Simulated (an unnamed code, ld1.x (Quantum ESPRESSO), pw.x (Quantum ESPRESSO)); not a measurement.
P (Z = 15): does the RRKJ potential hold in the solid?

* Element: phosphorus
* Generator: ld1.x (Quantum ESPRESSO) 7.5
* Type: norm-conserving RRKJ (Kleinman–Bylander form)
* Functional: PBE
* Relativity: scalar-relativistic
* Frozen core: [Ne]
* Valence charge: 5
* Reference configuration: 3s2 3p3
* Partial waves: 3s (bound): rc 1.65 bohr; 3p (bound): rc 1.65 bohr; 3d channel at 0.15 Ry: rc 1.75 bohr
* Local potential: all-electron potential smoothed inside 1.25 bohr (lloc = -2)
* Core correction: none
* rho0: 0.01

Atomic tests: cutoffs needed: 35 Ry and 55 Ry (the cutoffs (Ry, on a coarse ladder) from which the occupation-weighted sum of valence levels, in a spherical-Bessel basis at the reference potential, stays within 10 and 1 mRy of its value at 400 Ry); ghost test: no extra level below or beside the all-electron valence levels (s, p, d, f tested) (spherical-Bessel basis up to 400 Ry, 20 bohr box); largest excitation error: +250 meV (all-electron minus pseudo) for 3s1 3p0, out of 7 test configurations.

Crystal test: diamond P in pw.x 7.5, no spin, 8³ k-points, Fermi–Dirac smearing 0.01 Ry, cutoffs 70/280 Ry. The reference is all-electron LAPW (unnamed code) with the same functional, mesh and smearing; V0 and B0 come from Birch–Murnaghan fits to the pressures at five volumes. Errors are pseudo minus all-electron; Δ is the rms difference of the E(V) curves that follow from these fits, minima aligned, over ±6 % about the mean V0. Mesh and smearing are coarse, so the numbers serve the comparison and aren't converged zero-temperature values; the lattice is a test structure that the element need not adopt.

All-electron: a0 = 5.504 Å (V0 = 20.84 Å³/atom), B0 = 41.6 GPa.

Task: How far does the potential miss the all-electron equation of state?

Result: mean pressure error (GPa): -0.20; a0 (Å): 5.495; a0 error (%): -0.16; B0 error (%): +1.4; Δ (meV/atom): 0.9.

```csv
V (Å³/atom),P all-electron (GPa),P pseudo (GPa)
19.902,1.99,1.81
20.425,0.85,0.66
20.949,-0.21,-0.41
21.473,-1.21,-1.42
21.996,-2.14,-2.35
```

Task: At the middle volume, how do free energy and pressure move when the wave cutoff is lowered (ecutrho kept at four times it)?

Result:

```csv
cutoff (Ry),shift of F (meV/atom),shift of P (GPa)
32,+156.7,-1.53
42,+71.8,-1.60
56,+10.0,-0.50
```

The run at the middle volume (29 k-points, 7 iterations) took about 9.8 s on one core of a shared host (Neoverse-V2, 96 threads, 742 GiB, load 33).
